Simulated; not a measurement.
The calculation used an electronic-structure code, DFT PBE, scalar-relativistic, plane waves, PAW. All cells share a 420 eV cutoff and Γ-centred k meshes spaced at most about 0.3 Å⁻¹ (about 0.25 or finer for metals, 2π included). No spin polarisation.

These are static total energies at zero pressure.

Two forms of BiO₃ were relaxed alike.

A.

```yaml
crystal:
  lattice:
    - [4.43064, 0.00000, 0.00000]
    - [0.00000, 4.43064, 0.00000]
    - [0.00000, 0.00000, 4.43064]
  atoms:
    - { symbol: Bi, position: [0.00000, 0.00000, 0.00000] }
    - { symbol: Bi, position: [0.50000, 0.50000, 0.50000] }
    - { symbol: O, position: [0.00000, 0.50000, 0.25000] }
    - { symbol: O, position: [0.00000, 0.50000, 0.75000] }
    - { symbol: O, position: [0.25000, 0.00000, 0.50000] }
    - { symbol: O, position: [0.75000, 0.00000, 0.50000] }
    - { symbol: O, position: [0.50000, 0.75000, 0.00000] }
    - { symbol: O, position: [0.50000, 0.25000, 0.00000] }
```

B.

```yaml
crystal:
  lattice:
    - [6.68687, 0.00000, 0.00000]
    - [0.00000, 6.68687, 0.00000]
    - [0.00000, 0.00000, 6.68687]
  atoms:
    - { symbol: Bi, position: [0.87500, 0.12500, 0.62500] }
    - { symbol: Bi, position: [0.37500, 0.37500, 0.37500] }
    - { symbol: Bi, position: [0.12500, 0.62500, 0.87500] }
    - { symbol: Bi, position: [0.62500, 0.87500, 0.12500] }
    - { symbol: O, position: [0.62500, 0.30989, 0.55989] }
    - { symbol: O, position: [0.12500, 0.19011, 0.44011] }
    - { symbol: O, position: [0.05989, 0.87500, 0.69011] }
    - { symbol: O, position: [0.94011, 0.37500, 0.80989] }
    - { symbol: O, position: [0.80989, 0.94011, 0.37500] }
    - { symbol: O, position: [0.69011, 0.05989, 0.87500] }
    - { symbol: O, position: [0.19011, 0.44011, 0.12500] }
    - { symbol: O, position: [0.30989, 0.55989, 0.62500] }
    - { symbol: O, position: [0.44011, 0.12500, 0.19011] }
    - { symbol: O, position: [0.55989, 0.62500, 0.30989] }
    - { symbol: O, position: [0.87500, 0.69011, 0.05989] }
    - { symbol: O, position: [0.37500, 0.80989, 0.94011] }
```

Question: Which would you expect to be lower, and how large is the difference?

Answer: B is lower, by 65 meV/atom. A has space group Pm-3n (No. 223), 10.9 Å³/atom and no gap on its mesh; B has space group P4_132 (No. 213), 18.7 Å³/atom and no gap. Counting O atoms around Bi (those within 1.25 times the shortest such distance or 1.15 times the sum of covalent radii), A has Bi 12 and B has Bi 6. The lower one is the more open, so pressure narrows the difference. In A, around Bi lie 12 O at 2.48 Å; around O lie 2 O at 2.22 Å, 4 Bi at 2.48 Å and 8 O at 2.71 Å. In B, Bi has 6 O at 2.12 Å; around O lie 2 Bi at 2.12 Å. Both come from invented guesses. The lowest form computed isn't among them: it has the ReO3 type, space group Pm-3m (No. 221), 18.5 Å³/atom and lies 18 meV/atom below the best shown.

These runs have no spin–orbit coupling, which can matter for Bi. Cells relaxed within their symmetry can be saddle points. Some candidate types were left out of the draw beforehand, so a known form may be missing.
